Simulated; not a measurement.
An input:

```yaml
crystal:
  lattice:
    - [2.7806165607, 0.0, 0.0]
    - [-1.3903082803, 2.4080845798, 0.0]
    - [0.0, 0.0, 4.380517961]
  atoms:
    - { symbol: Ru, position: [0.3333333333, 0.6666666667, 0.25] }
    - { symbol: Ru, position: [0.6666666667, 0.3333333333, 0.75] }
hamiltonian:
  xc: lda
  pseudopotentials:
    kind: paw
    paw:
      Ru: "pseudopotentials/Ru.paw"
basis:
  ecutwfc: 420
  fft_grid_basis: typed
kpoints:
  mp_grid: { grid: [22, 22, 12], shift: [0, 0, 0] }
magnetization:
  spin_polarized: false
scf:
  occupations: { method: fermi_dirac, width: 0.1 }
output:
  stress: true
```

Output

```
Warning: the record states the generating functional pbe (its physics header spells it `PBE`), which answers neither for hamiltonian.xc's functional nor for the lda family's — results may be inconsistent (PPs are generated against a specific XC)
Engine: dft, x86_64-unknown-linux-gnu
Pseudopotentials: kind: paw
Pseudopotential: Ru, paw, valence charge 16, recommended cutoff 420 eV (normal) 
Functional definition: SPW92
  exchange = slater_x
  correlation = pw_c
Crystal: 2 atoms, lattice volume = 29.332 Å³
Basis set: ecut = 420 eV, 579 PW (Γ)
Bands: 20, of which v1, the nominal top of the filled ones, is band 16 counted from 1 (15 counted from 0)
Symmetry: 24 space group operations
Space group: P63/mmc (ITA 194), of the structure as read, at distance tolerance 3.1e-5 Å
k-points: 364 of 5808
Non-local potential: Ru, projectors of the file, l = 0: 3, l = 1: 2, l = 2: 2, l = 3: 1
PAW form: soft (Blöchl's): semilocal exchange-correlation on the pseudo side does not see the compensation charge
PAW frozen core: Ru, regenerated for the run's functional, and the local potential with it (the file was generated under x = pbe(κ = 0.804, μ = 0.2195149727645171), c = pbe(β = 0.06672455060314922))
PAW one-centre angular grid: Ru, 590 points (default); XC on 64 Gauss nodes
Initial density: superposition of atomic densities (neutral atoms: chi_scale 0, normalization atom), corrected by the library's trained network
Initial wavefunctions: pseudopotential atomic-orbital guess
Functional: x = slater, c = lda
SCF iter   1: F=—  HF=-11516.273331 eV  |F-HF|=—  |Δ(HF+E_count)|=         —  Δρ=9.97e-3  dr2=1.45e-2  ethr=1.77e-3  ⟨swp⟩=5.0  Hψ=66157  notcnv=0  defer=76
automatic band count: the SCF goes on with 24 bands, as 20 were too few: the levels above may hold too much charge
SCF iter   2: F=—  HF=-11516.271605 eV  |F-HF|=—  |Δ(HF+E_count)|=   1.73e-3  Δρ=5.35e-3  dr2=3.94e-3  ethr=4.54e-5  ⟨swp⟩=2.1  Hψ=12728  notcnv=0  defer=94
SCF iter   3: F=—  HF=-11516.270969 eV  |F-HF|=—  |Δ(HF+E_count)|=   6.35e-4  Δρ=3.07e-4  dr2=1.60e-5  ethr=1.23e-5  ⟨swp⟩=2.2  Hψ=11664  notcnv=0  defer=95
SCF iter   4: F=—  HF=-11516.270965 eV  |F-HF|=—  |Δ(HF+E_count)|=   4.32e-6  Δρ=7.99e-5  dr2=5.00e-7  ethr=5.00e-8  ⟨swp⟩=2.0  Hψ=13718  notcnv=0  defer=95
iter 5 did not close the SCF: its close was put off for the readings that it lacked (scf_convergence_deferred on its scf_iter line)
SCF iter   5: F=-11516.270966 eV  HF=-11516.270966 eV  |F-HF|=2.37e-8  |Δ(HF+E_count)|=   1.05e-6  Δρ=1.76e-5  dr2=3.22e-8  ethr=1.56e-9  ⟨swp⟩=2.0  Hψ=11546  notcnv=0  defer=95
SCF iter   6: F=-11516.270966 eV  HF=-11516.270966 eV  |F-HF|=1.47e-9  |Δ(HF+E_count)|=   1.31e-8  Δρ=5.43e-6  dr2=2.97e-9  ethr=1.01e-10  ⟨swp⟩=2.0  Hψ=30043  notcnv=0
SCF 1 converged in 6 iterations: F = -11516.270966 eV  dr2 = 2.97e-9
SCF converged after 6 iterations
Free energy (F): -11516.270966 eV
Harris-Foulkes:  -11516.270966 eV  (|F-HF|=1.47e-9)
Internal energy: -11516.211942 eV  (E = F + TS)
E sigma→0 (E₀):  -11516.241454 eV
Entropy (-TS):   -0.059024 eV (-29.512 meV/atom)
Fermi energy:    21.071772 eV
--- Per-component energies (eV) ---
  E_band       = -176.401609
  E_kinetic    = 1022.009604
  E_local      = -2684.915984  (includes V_loc(G=0)·N_el)
  E_nonlocal   = 696.065420
  E_hartree    = 856.779978
  E_xc         = -376.528156
  E_vxc        = -474.462942  (∫ρ·V_xc dr)
  E_paw        = -6682.036734  (= ΣΔE_a)
  E_vpaw       = -448.658023  (= ΣTr[D̂ρ^β])
  E_aug_tail   = -0.000424  (compensation charges beyond the density's cutoff)
  E_ewald      = -4348.729015
  E_core_change = 1.143370  (= ΣΔE_core)
  E_smearing   = -0.059024  (= −TS)
  E_closure    = 0.000000  (closes the sum)
  Σ components = -11516.270966   (vs F -11516.270966, Δ=0.00e0)
--- Stress (GPa, compression-positive) ---
      -31.093758       0.000000       0.000000
        0.000000     -31.093758       0.000000
        0.000000       0.000000     -32.482899
  P = ⅓ Tr σ = -31.5568 GPa (-315.568 kbar)
```

Cost: the run behind this (2 atoms in its input) needed 15 s on one thread (processor not recorded). The program was a development build.
